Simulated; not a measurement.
**Is this Al2In3As5 stable against decomposition?**

Computed with an electronic-structure code, DFT PBE, scalar-relativistic, plane waves, PAW. Settings: cutoff 420 eV, Γ-centred meshes spaced at most about 0.3 Å⁻¹, and about 0.25 Å⁻¹ or finer for metals (2π included), Gaussian smearing. No spin polarisation.

Energies over the elements count from the elements' standard structures at the same level, with no fitted energy shifts.

These are static total energies at zero pressure. The k mesh leaves some 4 meV/atom of noise in the energy of each metallic cell. The reference form of As is held partly by dispersion forces, which this level lacks.

The competitors are the elements and 3 reference phases of this chemical system (from databases or known types: AlAs, In3As, InAs), relaxed at the same level; other known phases may be missing.

The candidate was reached from: Al and In ordered on zinc blende sites.

```
Al In As
1.0
    -2.11790    2.11790   15.03580
     2.11790   -2.11790   15.03580
     2.11790    2.11790  -15.03580
Al In As
2 3 5
Cartesian
  0.0000 0.0000 6.1480
  0.0000 0.0000 23.9236
  0.0000 0.0000 18.2256
  0.0000 0.0000 11.8460
  0.0000 0.0000 0.0000
  2.1179 0.0000 7.5179
  0.0000 2.1179 10.2358
  2.1179 0.0000 13.4403
  2.1179 0.0000 1.5955
  0.0000 2.1179 4.8000
```

The lowest competing mixture at this composition:

```csv
phase,space group,source,share of atoms,ΔE_f (eV/atom)
AlAs,F-43m (No. 216),COD,0.4000,-0.487
InAs,F-43m (No. 216),COD,0.6000,-0.244
```

Task: What are the hull's energy here, the candidate's formation energy and its margin?

Result: The hull lies at -0.341 eV/atom, the weighted sum of the last column. The candidate has -0.323 eV/atom, which is 18 meV/atom above it. The candidate matches no cell in the subsets of the Crystallography Open Database and the Materials Project at hand. That margin is within the range where metastable phases are often made. Whether it is a true minimum wasn't tested by phonons.
